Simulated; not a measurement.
## Thickness series of a Pt/LiF/Al junction

Wanted: T(E), the conductance and its decay constant for Pt/LiF/Al. The lower electrode is Pt fcc(111), the upper one Al fcc(111); the barrier is LiF rock salt(111) (F and F faces). In the first transport cell, after relaxation, the nearest pair of electrode and barrier is Pt–F at 2.19 Å, along the normal, at the lower face and Al–F at 1.82 Å, along the normal, at the upper one. All share a net of side 2.878 Å, which strains the lower electrode by +2.5 %, the upper one by +0.8 % and the barrier by +0.0 %, against typed lattice constants near PBE's. The first steps treat the bulk electrodes alone.

Calculated with an electronic-structure code; PBE DFT, plane waves, PAW files, in the first sound run; inputs show where later runs differ.

**1. The starting structure**

Symmetry: R-3m, No. 166, trigonal system. The conventional cell has a = 2.878 Å, b = 2.878 Å, c = 6.755 Å, α = 90.00°, β = 90.00°, γ = 120.00°. Nearest to Pt lie 12 Pt at 2.80 to 2.88 Å.

**2. Layer spacing of the electrode, electrode Pt fcc(111)**

The electrode is held to the junction's net and relaxed along the normal; its spacing is used for the ideal lead layers.

Input file input.yaml:

```yaml
crystal:
  lattice:
    - [2.878, 0.0, 0.0]
    - [-1.439, 2.4924211121, 0.0]
    - [0.0, 0.0, 6.7548688645]
  atoms:
    - { symbol: Pt, position: [0.0, 0.0, 0.0] }
    - { symbol: Pt, position: [0.3333333333, 0.6666666667, 0.3333333333] }
    - { symbol: Pt, position: [0.6666666667, 0.3333333333, 0.6666666667] }
kpoints:
  mp_grid: { grid: [18, 18, 5] }
scf:
  occupations: { method: fermi_dirac, width: 0.1 }
  max_iter: 150
hamiltonian:
  xc: pbe
relax:
  f_tol: 0.01
  max_steps: 40
  cell: { fix: [a, b, angles] }
```

Command:

```
$ dft run input.yaml --threads 4 --pin off --max-ram 10240MiB --backend cpu --events-out ev --progress --plain --runs-dir out
```

Numbers of over 12 decimals in the logs are rounded to 6 here.

Output:

```text
Engine: dft, x86_64-unknown-linux-gnu
Pseudopotentials: kind: paw
Pseudopotential: Pt, paw, valence charge 18, recommended cutoff 420 eV (normal), Pt.paw
Functional definition: PBE
  parameter kappa = 0.804
  parameter beta = 0.066725
  exchange = pbe_x(kappa = kappa, mu = beta*pi^2/3)
  correlation = pbe_c(beta = beta)
Crystal: 3 atoms, lattice volume = 48.454 Å³
Basis set: ecut = 420 eV, 935 PW (Γ), exchange–correlation on 40×40×96 points (8 copies of the dense FFT grid, shifted against one another)
Bands: 33, of which v1, the nominal top of the filled ones, is band 27 counted from 1 (26 counted from 0)
Symmetry: 36 space group operations
Space group: R-3m (ITA 166), of the structure as read, at distance tolerance 3.6e-5 Å
k-points: 165 of 1620
Non-local potential: Pt, projectors of the file, l = 0: 3, l = 1: 2, l = 2: 2, l = 3: 1
PAW form: soft (Blöchl's): semilocal exchange-correlation on the pseudo side does not see the compensation charge
PAW one-centre angular grid: Pt, 590 points (default); XC on 64 Gauss nodes
Initial density: superposition of atomic densities (neutral atoms: chi_scale 0, normalization atom), corrected by the library's trained network
Initial wavefunctions: pseudopotential atomic-orbital guess
Functional: x = pbe(κ = 0.804, μ = 0.219515), c = pbe(β = 0.066725)
SCF iter   1: F=—  HF=-37569.076944 eV  |F-HF|=—  |Δ(HF+E_count)|=         —  Δρ=3.23e-3  dr2=8.64e-4  ethr=1.77e-3  ⟨swp⟩=5.2  Hψ=18919  notcnv=0
preconditioner: auto → Kerker (q_TF=auto, 2.778 Å⁻¹)  [metal: Δε(μ)=0.001 eV  Ē_g=8.844 eV  σ=0.100 eV  W_gap=0.00  n_scr=22 (ndim 8)  ℏωp=29.2 eV  f_vac=0.000  D(μ)=5.57/eV (n_scr^D=80)]
SCF iter   2: F=—  HF=-37569.080283 eV  |F-HF|=—  |Δ(HF+E_count)|=   3.34e-3  Δρ=1.79e-3  dr2=2.78e-4  ethr=1.60e-6  ⟨swp⟩=2.8  Hψ=11444  notcnv=0
SCF iter   3: F=—  HF=-37569.080755 eV  |F-HF|=—  |Δ(HF+E_count)|=   4.71e-4  Δρ=1.25e-4  dr2=2.80e-6  ethr=5.14e-7  ⟨swp⟩=2.0  Hψ=7804  notcnv=0
SCF iter   4: F=—  HF=-37569.080743 eV  |F-HF|=—  |Δ(HF+E_count)|=   1.15e-5  Δρ=5.51e-5  dr2=7.65e-7  ethr=5.19e-9  ⟨swp⟩=1.4  Hψ=6274  notcnv=0
iter 5 did not close the SCF: its close was put off for the readings that it lacked (scf_convergence_deferred on its scf_iter line)
SCF iter   5: F=-37569.080743 eV  HF=-37569.080743 eV  |F-HF|=1.51e-9  |Δ(HF+E_count)|=   2.66e-7  Δρ=9.10e-6  dr2=3.54e-8  ethr=1.42e-9  ⟨swp⟩=2.2  Hψ=6818  notcnv=0
SCF iter   6: F=-37569.080743 eV  HF=-37569.080743 eV  |F-HF|=4.37e-10  |Δ(HF+E_count)|=   3.11e-9  Δρ=2.54e-6  dr2=2.01e-9  ethr=6.56e-11  ⟨swp⟩=2.0  Hψ=17207  notcnv=0
SCF 1 converged in 6 iterations: F = -37569.080743 eV  dr2 = 2.01e-9
  greatest PAW one-centre occupation: 1.000 electrons in one spin orbital (limit 2), on the Pt atom at site 2 (counted from 0), in its partial waves of l = 0
relax step   1: F+E_penalty+E_count = -37569.08074339 eV  Δ(F+E_penalty+E_count) = +0.000e0 eV  max|allowed force component| = 8.845e-28 eV/Å  Δτ_max = 0.0000 Å  P = -6.493 GPa  Ω = 48.454 Å³  fix = [a, b, alpha, beta, gamma]  reactions: a -8.187, b -8.187 GPa  (6 SCF iters, dr2 threshold 1.00e-7 eV, accepted)
Crystal: 3 atoms, lattice volume = 47.598 Å³
Initial density: handed on by an earlier stage of this run
Initial wavefunctions: those handed on with the density
iter 1 solved again at ethr=5.81e-6 eV; its pass at ethr=3.10e-3 eV (dr2=3.14e-3 eV) is discarded
SCF iter   1: F=—  HF=-37569.081537 eV  |F-HF|=—  |Δ(HF+E_count)|=         —  Δρ=3.87e-3  dr2=2.07e-3  ethr=5.81e-6  ⟨swp⟩=1.9  Hψ=26291  notcnv=0
preconditioner: auto → Kerker (q_TF=auto, 2.786 Å⁻¹)  [metal: Δε(μ)=0.003 eV  Ē_g=9.018 eV  σ=0.100 eV  W_gap=0.01  n_scr=22 (ndim 8)  ℏωp=29.5 eV  f_vac=0.000  D(μ)=5.20/eV (n_scr^D=56)]
SCF iter   2: F=—  HF=-37569.081161 eV  |F-HF|=—  |Δ(HF+E_count)|=   3.76e-4  Δρ=1.93e-3  dr2=5.15e-4  ethr=3.83e-6  ⟨swp⟩=1.0  Hψ=5445  notcnv=0
SCF iter   3: F=—  HF=-37569.081062 eV  |F-HF|=—  |Δ(HF+E_count)|=   9.94e-5  Δρ=2.09e-4  dr2=8.28e-6  ethr=9.53e-7  ⟨swp⟩=2.0  Hψ=7941  notcnv=0
SCF iter   4: F=—  HF=-37569.081060 eV  |F-HF|=—  |Δ(HF+E_count)|=   2.32e-6  Δρ=2.94e-5  dr2=1.96e-7  ethr=1.53e-8  ⟨swp⟩=2.6  Hψ=10181  notcnv=0
iter 5 did not close the SCF: its close was put off for the readings that it lacked (scf_convergence_deferred on its scf_iter line)
SCF iter   5: F=-37569.081060 eV  HF=-37569.081060 eV  |F-HF|=9.97e-10  |Δ(HF+E_count)|=   4.85e-8  Δρ=6.77e-6  dr2=1.74e-8  ethr=3.64e-10  ⟨swp⟩=1.2  Hψ=5984  notcnv=0
SCF iter   6: F=-37569.081060 eV  HF=-37569.081060 eV  |F-HF|=1.53e-10  |Δ(HF+E_count)|=   3.31e-9  Δρ=1.74e-6  dr2=9.92e-10  ethr=3.23e-11  ⟨swp⟩=1.4  Hψ=14567  notcnv=0
SCF 2 converged in 6 iterations: F = -37569.081060 eV  dr2 = 9.92e-10
relax step   2: F+E_penalty+E_count = -37569.08105978 eV  Δ(F+E_penalty+E_count) = -3.164e-4 eV  max|allowed force component| = 3.860e-26 eV/Å  Δτ_max = 0.0000 Å  P = -2.142 GPa  Ω = 47.598 Å³  energy of the carried Pulay correction = +3.810e-4 eV  fix = [a, b, alpha, beta, gamma]  (6 SCF iters, dr2 threshold 3.00e-7 eV, rejected (line search))
Crystal: 3 atoms, lattice volume = 48.040 Å³
iter 1 solved again at ethr=9.30e-7 eV; its pass at ethr=3.10e-3 eV (dr2=5.02e-4 eV) is discarded
SCF iter   1: F=—  HF=-37569.085304 eV  |F-HF|=—  |Δ(HF+E_count)|=         —  Δρ=2.00e-3  dr2=5.58e-4  ethr=9.30e-7  ⟨swp⟩=2.1  Hψ=27903  notcnv=0
preconditioner: auto → Kerker (q_TF=auto, 2.782 Å⁻¹)  [metal: Δε(μ)=0.001 eV  Ē_g=8.934 eV  σ=0.100 eV  W_gap=0.00  n_scr=22 (ndim 8)  ℏωp=29.3 eV  f_vac=0.000  D(μ)=5.43/eV (n_scr^D=80)]
SCF iter   2: F=—  HF=-37569.085205 eV  |F-HF|=—  |Δ(HF+E_count)|=   9.82e-5  Δρ=9.91e-4  dr2=1.36e-4  ethr=9.30e-7  ⟨swp⟩=1.0  Hψ=5445  notcnv=0
SCF iter   3: F=—  HF=-37569.085181 eV  |F-HF|=—  |Δ(HF+E_count)|=   2.49e-5  Δρ=1.12e-4  dr2=2.51e-6  ethr=2.52e-7  ⟨swp⟩=2.0  Hψ=7958  notcnv=0
SCF iter   4: F=—  HF=-37569.085175 eV  |F-HF|=—  |Δ(HF+E_count)|=   5.39e-6  Δρ=1.53e-5  dr2=5.12e-8  ethr=4.66e-9  ⟨swp⟩=2.7  Hψ=9862  notcnv=0
SCF iter   5: F=—  HF=-37569.085175 eV  |F-HF|=—  |Δ(HF+E_count)|=   1.78e-8  Δρ=3.80e-6  dr2=5.68e-9  ethr=9.49e-11  ⟨swp⟩=1.3  Hψ=6020  notcnv=0
SCF iter   6: F=—  HF=-37569.085175 eV  |F-HF|=—  |Δ(HF+E_count)|=   1.17e-9  Δρ=9.35e-7  dr2=3.14e-10  ethr=1.05e-11  ⟨swp⟩=2.6  Hψ=7928  notcnv=0
SCF iter   7: F=-37569.085175 eV  HF=-37569.085175 eV  |F-HF|=7.28e-12  |Δ(HF+E_count)|=  8.00e-11  Δρ=2.01e-7  dr2=1.07e-11  ethr=1.00e-12  ⟨swp⟩=5.0  Hψ=22488  notcnv=0
SCF 3 converged in 7 iterations: F = -37569.085175 eV  dr2 = 1.07e-11
relax step   3: F+E_penalty+E_count = -37569.08517514 eV  Δ(F+E_penalty+E_count) = -4.432e-3 eV  max|allowed force component| = 1.683e-29 eV/Å  Δτ_max = 0.0000 Å  P = -4.473 GPa  Ω = 48.040 Å³  energy of the carried Pulay correction = +1.835e-4 eV  fix = [a, b, alpha, beta, gamma]  reactions: a -6.640, b -6.640 GPa  (7 SCF iters, accepted)
[...]
relax step   4: F+E_penalty+E_count = -37569.08519158 eV  Δ(F+E_penalty+E_count) = -1.644e-5 eV  max|allowed force component| = 5.719e-28 eV/Å  Δτ_max = 0.0000 Å  P = -4.380 GPa  Ω = 48.021 Å³  energy of the carried Pulay correction = +1.917e-4 eV  fix = [a, b, alpha, beta, gamma]  reactions: a -6.568, b -6.568 GPa  (6 SCF iters, dr2 threshold 4.92e-8 eV, accepted)
Basis set: ecut = 420 eV, 935 PW (Γ), exchange–correlation on 40×40×90 points (8 copies of the dense FFT grid, shifted against one another)
Initial wavefunctions: pseudopotential atomic-orbital guess (no wavefunctions were taken with the density)
iter 1 solved again at ethr=8.22e-9 eV; its pass at ethr=3.10e-3 eV (dr2=4.44e-6 eV) is discarded
SCF iter   1: F=—  HF=-37569.085000 eV  |F-HF|=—  |Δ(HF+E_count)|=         —  Δρ=3.37e-5  dr2=9.22e-8  ethr=8.22e-9  ⟨swp⟩=3.6  Hψ=35363  notcnv=0
SCF iter   2: F=—  HF=-37569.084976 eV  |F-HF|=—  |Δ(HF+E_count)|=   2.43e-5  Δρ=1.72e-5  dr2=2.18e-8  ethr=1.71e-10  ⟨swp⟩=2.4  Hψ=9521  notcnv=0
SCF iter   3: F=—  HF=-37569.084976 eV  |F-HF|=—  |Δ(HF+E_count)|=   1.29e-8  Δρ=1.65e-6  dr2=3.56e-10  ethr=4.04e-11  ⟨swp⟩=2.2  Hψ=9516  notcnv=0
iter 4 did not close the SCF: its close was put off for the readings that it lacked (scf_convergence_deferred on its scf_iter line)
SCF iter   4: F=-37569.084976 eV  HF=-37569.084976 eV  |F-HF|=7.28e-12  |Δ(HF+E_count)|=  1.89e-10  Δρ=2.28e-7  dr2=4.77e-12  ethr=1.00e-12  ⟨swp⟩=2.3  Hψ=9844  notcnv=0
iter 5 did not close the SCF: its close was put off for the readings that it lacked (scf_convergence_deferred on its scf_iter line)
SCF iter   5: F=-37569.084976 eV  HF=-37569.084976 eV  |F-HF|=7.28e-12  |Δ(HF+E_count)|=  2.18e-11  Δρ=4.06e-8  dr2=3.70e-13  ethr=1.00e-12  ⟨swp⟩=1.0  Hψ=5445  notcnv=0
iter 6 did not close the SCF: its close was put off for the readings that it lacked (scf_convergence_deferred on its scf_iter line)
SCF iter   6: F=-37569.084976 eV  HF=-37569.084976 eV  |F-HF|=1.46e-11  |Δ(HF+E_count)|=  1.46e-11  Δρ=9.12e-9  dr2=1.84e-14  ethr=1.00e-12  ⟨swp⟩=1.0  Hψ=5445  notcnv=0
iter 7 did not close the SCF: its close was put off for the readings that it lacked (scf_convergence_deferred on its scf_iter line)
SCF iter   7: F=-37569.084976 eV  HF=-37569.084976 eV  |F-HF|=7.28e-12  |Δ(HF+E_count)|=  7.28e-12  Δρ=1.18e-9  dr2=2.73e-16  ethr=1.00e-12  ⟨swp⟩=1.0  Hψ=5445  notcnv=0
SCF iter   8: F=-37569.084976 eV  HF=-37569.084976 eV  |F-HF|=0.00e0  |Δ(HF+E_count)|=    0.00e0  Δρ=2.10e-10  dr2=9.75e-18  ethr=1.00e-12  ⟨swp⟩=1.2  Hψ=11589  notcnv=0
SCF 5 converged in 8 iterations: F = -37569.084976 eV  dr2 = 9.75e-18
relax step   5: F+E_penalty+E_count = -37569.08497594 eV  Δ(F+E_penalty+E_count) = +2.156e-4 eV  max|allowed force component| = 8.788e-29 eV/Å  Δτ_max = 0.0000 Å  P = -4.375 GPa  Ω = 48.021 Å³  fix = [a, b, alpha, beta, gamma]  reactions: a -6.566, b -6.566 GPa  stress off target by 5.97e-3 GPa on what of the cell is left free  SCF on the basis re-selected at this cell (its energy is not comparable with the rows above)  (8 SCF iters)
basis re-selected at this cell: Δ(F+E_penalty+E_count) = +2.156e-4 eV, ΔP = +0.004 GPa vs the last step (what re-selecting the basis moved, of the pressure what is left beyond the Pulay correction that the steps carried, after the strain that the cell walked since its last selection, with what the two solves' SCF thresholds leave and, on support functions, any second-order correction that the steps lacked; it is no measure of the basis error at this ecutwfc). The dense FFT grid was sized anew with the basis: this SCF ran on 20×20×45 points, the steps before it on 20×20×48, so part of this shift can come from that change (see relax.cell in the input reference). [rest of the remark cut]
SCF converged after 8 iterations
Free energy (F): -37569.084976 eV
Harris-Foulkes:  -37569.084976 eV  (|F-HF|=0.00e0)
Internal energy: -37568.913821 eV  (E = F + TS)
E sigma→0 (E₀):  -37568.999398 eV
Entropy (-TS):   -0.171155 eV (-57.052 meV/atom)
Fermi energy:    21.605737 eV
--- Per-component energies (eV) ---
  E_band       = -467.157465
  E_kinetic    = 1908.998686
  E_local      = -4624.502551  (includes V_loc(G=0)·N_el)
  E_nonlocal   = 599.561100
  E_hartree    = 1710.007797
  E_xc         = -783.878782
  E_vxc        = -906.541259  (∫ρ·V_xc dr)
  E_paw        = -28361.576887  (= ΣΔE_a)
  E_vpaw       = -864.689668  (= ΣTr[D̂ρ^β])
  E_aug_tail   = 0.000633  (compensation charges beyond the density's cutoff)
  E_ewald      = -8017.523817
  E_smearing   = -0.171155  (= −TS)
  E_closure    = 0.000000  (closes the sum)
  Σ components = -37569.084976   (vs F -37569.084976, Δ=0.00e0)
--- Forces (eV/Å), atoms counted from 1 ---
  atom   1  Pt     0.00000000     0.00000000    -0.00000000
  atom   2  Pt     0.00000000    -0.00000000     0.00000000
  atom   3  Pt     0.00000000    -0.00000000    -0.00000000
  max |Σ_I F_I| component: 3.26e-29 eV/Å
--- Stress (GPa, compression-positive) ---
       -6.565672       0.000000      -0.000000
        0.000000      -6.565672      -0.000000
       -0.000000      -0.000000       0.005969
  P = ⅓ Tr σ = -4.3751 GPa (-43.751 kbar)
--- Relaxed structure (4 steps of the walk, 3 accepted, 1 SCFs on fresh bases) ---
  F+E_penalty+E_count = -37569.08497594 eV   max|allowed force component| = 8.788e-29 eV/Å   (the final SCF, on the basis selected at the relaxed cell)
  cell:  # Å, volume = 48.0214 Å³
    - [2.878000, 0, 0]
    - [-1.439000, 2.492421, 0]
    - [0, 0, 6.694568]
  atoms:
    - { symbol: Pt, position: [0, 0, 0] }
    - { symbol: Pt, position: [0.333333, 0.666667, 0.333333] }
    - { symbol: Pt, position: [0.666667, 0.333333, 0.666667] }
```

It took 6.3 s on 4 threads of Intel Xeon Platinum 8559C (Emerald Rapids), shared host; peak memory 0.53 GiB.

Relaxation path:

| step | energy less that of the first step (eV) | largest force component (eV/Å) | pressure (GPa) | volume (Å³) |
| --- | --- | --- | --- | --- |
| 1 | 0.0000 | 0.0000 | -6.49 | 48.45 |
| 2 | -0.0003 | 0.0000 | -2.14 | 47.60 |
| 3 | -0.0044 | 0.0000 | -4.47 | 48.04 |
| 4 | -0.0044 | 0.0000 | -4.38 | 48.02 |
| 5* | -0.0042 | 0.0000 | -4.38 | 48.02 |

Relaxation steps marked * repeat the geometry before them on a plane-wave basis chosen anew for their cell, so energy and pressure can jump there. Relaxation step 2 was tried and not accepted.

Forces are held to the 36 operations that the run works with; a distortion that breaks them can't arise in this run.

| conventional cell, symmetrised | before | after | change |
| --- | --- | --- | --- |
| a (Å) | 2.878 | 2.878 | +0.0 % |
| b (Å) | 2.878 | 2.878 | +0.0 % |
| c (Å) | 6.755 | 6.695 | -0.9 % |
| volume (Å³/atom) | 16.15 | 16.01 | -0.9 % |

The relaxed structure:

```xyz
3
Lattice="2.8780 0.0000 0.0000 -1.4390 2.4924 0.0000 0.0000 0.0000 6.6946" Properties=species:S:1:pos:R:3 pbc="T T T"
Pt    0.0000    0.0000    0.0000
Pt    0.0000    1.6616    2.2315
Pt    1.4390    0.8308    4.4630
```

Numbers from this step:

```
free energy  : -37569.0850 eV
Fermi energy : 21.61 eV
pressure     : -4.375 GPa
```

**3. Layer spacing of the electrode, electrode Al fcc(111)**

System of this step: Al. Symmetry: R-3m, No. 166, trigonal system. The conventional cell has a = 2.878 Å, b = 2.878 Å, c = 6.961 Å, α = 90.00°, β = 90.00°, γ = 120.00°. Nearest to Al lie 12 Al at 2.85 to 2.88 Å.

The electrode is held to the junction's net and relaxed along the normal; its spacing is used for the ideal lead layers.

input.yaml, the sections that differ from step 2:

```yaml
crystal:
  lattice:
    - [2.878, 0.0, 0.0]
    - [-1.439, 2.4924211121, 0.0]
    - [0.0, 0.0, 6.9609829106]
  atoms:
    - { symbol: Al, position: [0.0, 0.0, 0.0] }
    - { symbol: Al, position: [0.3333333333, 0.6666666667, 0.3333333333] }
    - { symbol: Al, position: [0.6666666667, 0.3333333333, 0.6666666667] }
# kpoints, scf, hamiltonian, relax: as in step 2
```

Output:

```text
[...]
Crystal: 3 atoms, lattice volume = 49.932 Å³
Basis set: ecut = 420 eV, 971 PW (Γ), exchange–correlation on 40×40×96 points (8 copies of the dense FFT grid, shifted against one another)
Bands: 9, of which v1, the nominal top of the filled ones, is band 5 counted from 1 (4 counted from 0)
Symmetry: 36 space group operations
[...]
k-points: 165 of 1620
[...]
SCF iter   1: F=—  HF=-1612.528085 eV  |F-HF|=—  |Δ(HF+E_count)|=         —  Δρ=4.86e-4  dr2=4.59e-5  ethr=1.77e-3  ⟨swp⟩=5.8  Hψ=26519  notcnv=0  defer=36
automatic band count: the SCF goes on with 13 bands, as 9 were too few: the levels above may hold too much charge
[...]
SCF iter   2: F=—  HF=-1612.528228 eV  |F-HF|=—  |Δ(HF+E_count)|=   1.43e-4  Δρ=2.81e-4  dr2=1.78e-5  ethr=5.10e-7  ⟨swp⟩=2.0  Hψ=3971  notcnv=0  defer=44
[...]
SCF iter   6: F=-1612.528261 eV  HF=-1612.528261 eV  |F-HF|=2.27e-13  |Δ(HF+E_count)|=  1.89e-11  Δρ=3.12e-8  dr2=4.64e-13  ethr=1.00e-12  ⟨swp⟩=1.0  Hψ=4636  notcnv=0
SCF 1 converged in 6 iterations: F = -1612.528261 eV  dr2 = 4.64e-13
[...]
relax step   1: F+E_penalty+E_count = -1612.52826062 eV  Δ(F+E_penalty+E_count) = +0.000e0 eV  max|allowed force component| = 2.599e-28 eV/Å  Δτ_max = 0.0000 Å  P = -0.727 GPa  Ω = 49.932 Å³  fix = [a, b, alpha, beta, gamma]  reactions: a -0.954, b -0.954 GPa  (6 SCF iters, dr2 threshold 1.00e-7 eV, accepted)
Crystal: 3 atoms, lattice volume = 49.838 Å³
Bands: 13, of which v1, the nominal top of the filled ones, is band 5 counted from 1 (4 counted from 0)
[...]
SCF iter   3: F=-1612.528385 eV  HF=-1612.528385 eV  |F-HF|=2.18e-9  |Δ(HF+E_count)|=   6.97e-7  Δρ=2.10e-6  dr2=1.82e-9  ethr=2.06e-9  ⟨swp⟩=2.8  Hψ=6203  notcnv=0
SCF 2 converged in 3 iterations: F = -1612.528385 eV  dr2 = 1.82e-9
relax step   2: F+E_penalty+E_count = -1612.52838492 eV  Δ(F+E_penalty+E_count) = -1.243e-4 eV  max|allowed force component| = 1.848e-27 eV/Å  Δτ_max = 0.0000 Å  P = -0.580 GPa  Ω = 49.838 Å³  energy of the carried Pulay correction = +4.245e-5 eV  fix = [a, b, alpha, beta, gamma]  reactions: a -0.867, b -0.867 GPa  (3 SCF iters, dr2 threshold 1.85e-7 eV, accepted)
[...]
SCF iter   4: F=-1612.528348 eV  HF=-1612.528348 eV  |F-HF|=1.36e-12  |Δ(HF+E_count)|=  7.96e-12  Δρ=5.36e-8  dr2=1.46e-12  ethr=1.00e-12  ⟨swp⟩=3.8  Hψ=6922  notcnv=0
SCF 3 converged in 4 iterations: F = -1612.528348 eV  dr2 = 1.46e-12
relax step   3: F+E_penalty+E_count = -1612.52834790 eV  Δ(F+E_penalty+E_count) = +3.702e-5 eV  max|allowed force component| = 1.607e-28 eV/Å  Δτ_max = 0.0000 Å  P = -0.581 GPa  Ω = 49.838 Å³  fix = [a, b, alpha, beta, gamma]  reactions: a -0.867, b -0.867 GPa  stress off target by 8.27e-3 GPa on what of the cell is left free  SCF on the basis re-selected at this cell (its energy is not comparable with the rows above)  (4 SCF iters)
[...]
SCF converged after 4 iterations
Free energy (F): -1612.528348 eV
[...]
Internal energy: -1612.488700 eV  (E = F + TS)
E sigma→0 (E₀):  -1612.508524 eV
Entropy (-TS):   -0.039648 eV (-13.216 meV/atom)
Fermi energy:    7.861490 eV
[...]
--- Stress (GPa, compression-positive) ---
       -0.867324      -0.000000      -0.000000
        0.000000      -0.867324      -0.000000
       -0.000000      -0.000000      -0.008268
  P = ⅓ Tr σ = -0.5810 GPa (-5.810 kbar)
--- Relaxed structure (2 steps of the walk, 2 accepted, 1 SCFs on fresh bases) ---
[...]
cell:  # Å, volume = 49.8382 Å³
    - [2.878000, 0, 0]
    - [-1.439000, 2.492421, 0]
    - [0, 0, 6.947849]
  atoms:
    - { symbol: Al, position: [0, 0, 0] }
    - { symbol: Al, position: [0.333333, 0.666667, 0.333333] }
    - { symbol: Al, position: [0.666667, 0.333333, 0.666667] }
```

Wall time 1.8 s (4 threads); peak memory 0.45 GiB.

Step by step:

| step | energy less that of the first step (eV) | largest force component (eV/Å) | pressure (GPa) | volume (Å³) |
| --- | --- | --- | --- | --- |
| 1 | 0.0000 | 0.0000 | -0.73 | 49.93 |
| 2 | -0.0001 | 0.0000 | -0.58 | 49.84 |
| 3* | -0.0001 | 0.0000 | -0.58 | 49.84 |

Relaxation steps marked * repeat the geometry before them on a plane-wave basis chosen anew for their cell, so energy and pressure can jump there.

Forces are held to the 36 operations that the run works with; a distortion that breaks them can't arise in this run.

| conventional cell, symmetrised | before | after | change |
| --- | --- | --- | --- |
| a (Å) | 2.878 | 2.878 | +0.0 % |
| b (Å) | 2.878 | 2.878 | +0.0 % |
| c (Å) | 6.961 | 6.948 | -0.2 % |
| volume (Å³/atom) | 16.64 | 16.61 | -0.2 % |

The relaxed structure:

```xyz
3
Lattice="2.8780 0.0000 0.0000 -1.4390 2.4924 0.0000 0.0000 0.0000 6.9478" Properties=species:S:1:pos:R:3 pbc="T T T"
Al    0.0000    0.0000    0.0000
Al    0.0000    1.6616    2.3159
Al    1.4390    0.8308    4.6319
```

This step gave:

```yaml
free_energy: -1612.5283 eV
fermi_energy: 7.861 eV
pressure: -0.5810 GPa
```

(Part 1 of 6 ends here.)

[Logs are printed without paths, hosts, clocks, repeated set-up lines and the standing remarks that a program may print on its own settings, such as how far it seeks lower states.]

[Hosts, paths, dates, database ids (printed as entryN), source tags and the programs' standing remarks are cut or masked in the printed files.]
